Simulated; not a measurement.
Molecular dynamics on a 2×2×2 supercell (32 atoms) of SiC (NiAs type), relaxed with r2SCAN. Forces come from PBE in a PAW code: a Langevin thermostat at fixed volume, 1300 K, steps of 2 fs. Classical nuclei, no spin polarisation; a few dozen steps show the first response, not equilibrium. The structure comes from a prototype and may be hypothetical.

```yaml
crystal:
  lattice:
    - [5.713705684, 1.0e-10, 0.0]
    - [-2.8568528421, 4.9482142721, 0.0]
    - [0.0, 0.0, 9.4039877758]
  atoms:
    - { symbol: Si, position: [0.0, 0.0, 0.0] }
    - { symbol: Si, position: [0.0, 0.0, 0.25] }
    - { symbol: C, position: [0.1666666667, 0.3333333333, 0.125] }
    - { symbol: C, position: [0.3333333333, 0.1666666667, 0.375] }
    - { symbol: Si, position: [0.0, 0.0, 0.5] }
    - { symbol: Si, position: [0.0, 0.0, 0.75] }
    - { symbol: C, position: [0.1666666667, 0.3333333333, 0.625] }
    - { symbol: C, position: [0.3333333333, 0.1666666667, 0.875] }
    - { symbol: Si, position: [0.0, 0.5, 0.0] }
    - { symbol: Si, position: [0.0, 0.5, 0.25] }
    - { symbol: C, position: [0.1666666667, 0.8333333333, 0.125] }
    - { symbol: C, position: [0.3333333333, 0.6666666667, 0.375] }
    - { symbol: Si, position: [0.0, 0.5, 0.5] }
    - { symbol: Si, position: [0.0, 0.5, 0.75] }
    - { symbol: C, position: [0.1666666667, 0.8333333333, 0.625] }
    - { symbol: C, position: [0.3333333333, 0.6666666667, 0.875] }
    - { symbol: Si, position: [0.5, 0.0, 0.0] }
    - { symbol: Si, position: [0.5, 0.0, 0.25] }
    - { symbol: C, position: [0.6666666667, 0.3333333333, 0.125] }
    - { symbol: C, position: [0.8333333333, 0.1666666667, 0.375] }
    - { symbol: Si, position: [0.5, 0.0, 0.5] }
    - { symbol: Si, position: [0.5, 0.0, 0.75] }
    - { symbol: C, position: [0.6666666667, 0.3333333333, 0.625] }
    - { symbol: C, position: [0.8333333333, 0.1666666667, 0.875] }
    - { symbol: Si, position: [0.5, 0.5, 0.0] }
    - { symbol: Si, position: [0.5, 0.5, 0.25] }
    - { symbol: C, position: [0.6666666667, 0.8333333333, 0.125] }
    - { symbol: C, position: [0.8333333333, 0.6666666667, 0.375] }
    - { symbol: Si, position: [0.5, 0.5, 0.5] }
    - { symbol: Si, position: [0.5, 0.5, 0.75] }
    - { symbol: C, position: [0.6666666667, 0.8333333333, 0.625] }
    - { symbol: C, position: [0.8333333333, 0.6666666667, 0.875] }
kpoints:
  mp_grid: { grid: [6, 6, 2] }
hamiltonian:
  xc: pbe
scf:
  occupations: { method: fermi_dirac, width: 0.112 }
md:
  ensemble: nvt_langevin
  temperature: 1300
  timestep: 2.0
  n_steps: 40
  initial_velocities: maxwell_boltzmann
  seed: 7213
```

Command: `dft run input.yaml --threads 4 --pin off --max-ram 3686MiB --backend cpu --events-out ev --progress --plain --runs-dir out`. It ended after 7.6 min on 4 threads of Arm Neoverse V2, on a shared host; peak host memory 1.7 GiB.

```
step  t (fs)  T (K)  free energy F from step 0 (meV/atom)  kinetic energy (meV/atom)  largest force (eV/Å)
   0       0   1259                                   0.0                      162.8                  0.00
   1       2   1248                                   6.9                      161.4                  1.21
   2       4   1118                                  26.6                      144.5                  2.35
   3       6    906                                  54.8                      117.1                  3.45
   4       8    678                                  85.7                       87.7                  4.42
   5      10    508                                 113.0                       65.7                  5.07
   6      12    425                                 131.0                       54.9                  5.32
   7      14    363                                 137.4                       46.9                  5.18
   8      16    445                                 133.1                       57.5                  4.65
   9      18    530                                 121.6                       68.5                  3.82
  10      20    680                                 107.2                       87.9                  3.23
  11      22    752                                  95.6                       97.2                  3.05
  12      24    802                                  89.9                      103.7                  2.99
  13      26    867                                  89.3                      112.1                  3.44
  14      28    806                                  93.0                      104.2                  3.80
  15      30    830                                  99.6                      107.3                  3.88
  16      32    805                                 106.9                      104.1                  3.92
  17      34    778                                 112.6                      100.6                  4.00
  18      36    707                                 115.7                       91.4                  3.77
  19      38    714                                 116.2                       92.3                  3.57
  20      40    770                                 114.3                       99.5                  3.79
  21      42    835                                 111.5                      107.9                  4.31
  22      44    842                                 109.2                      108.8                  4.68
  23      46    914                                 107.0                      118.2                  4.79
  24      48    915                                 106.0                      118.2                  4.66
```

The temperature starts at 1259 K, is lowest at step 7 (363 K, 14 fs) and ends at 915 K. The thermostat hasn't had time to restore it. The atoms start on their lattice sites with kinetic energy alone, so much of it first passes into potential energy. By the last step the atoms have moved 0.14 Å in the root mean square, the drift of the whole cell taken out, 0.25 Å at most. The job's limit cut the run after 24 of 40 steps.

Positions (Å) and forces (eV/Å) at step 24:
```
Si   0.116   0.066   0.167    -2.432  -0.215  -2.010
Si  -0.016  -0.036   2.416     0.176   1.007  -0.197
C   -0.010   1.639   1.320     0.620   0.579  -1.401
C    1.352   0.884   3.571     1.090  -1.253   0.516
Si  -0.134  -0.052   4.650     2.104  -0.762   4.087
Si   0.101  -0.013   7.130    -2.225  -0.195  -0.523
C   -0.039   1.626   5.903     1.415   0.195   0.040
C    1.377   0.940   8.236     0.375  -2.138   0.548
Si  -1.499   2.478  -0.118    -0.285  -1.326   0.145
Si  -1.332   2.603   2.195    -1.295   0.069   0.384
C   -1.353   4.316   1.262    -0.558  -1.932  -0.232
C    0.023   3.248   3.555    -1.071   0.940   0.521
Si  -1.501   2.445   4.566     0.338  -0.741   0.332
Si  -1.359   2.457   6.866    -1.186   0.116   1.968
C   -1.507   4.111   5.900     1.081   0.562  -0.333
C   -0.096   3.337   8.297     0.817   0.010  -0.116
Si   2.819  -0.072   0.056     2.302   1.750   1.076
Si   2.907   0.116   2.539    -0.030   0.455  -2.530
C    2.870   1.674   1.277    -0.033   0.030  -0.542
C    4.305   0.720   3.714    -2.126   1.379  -2.626
Si   2.782  -0.153   4.764     0.452   0.875   1.707
Si   2.810   0.184   7.122     1.514  -0.943  -0.304
C    2.910   1.622   5.883    -1.700   0.304  -0.748
C    4.339   0.852   8.331    -0.303  -1.276  -0.496
Si   1.329   2.425   0.017     1.375   1.212   2.966
Si   1.384   2.516   2.429     1.617  -0.333  -0.995
C    1.457   4.135   1.262    -0.501  -0.406  -0.736
C    2.945   3.316   3.455    -1.140  -0.675   0.831
Si   1.367   2.348   4.794     0.284   0.449   1.146
Si   1.354   2.545   7.203     0.332   1.149  -3.208
C    1.412   4.185   5.967    -0.451  -1.928   0.330
C    2.879   3.122   8.202    -0.556   3.043   0.401
```
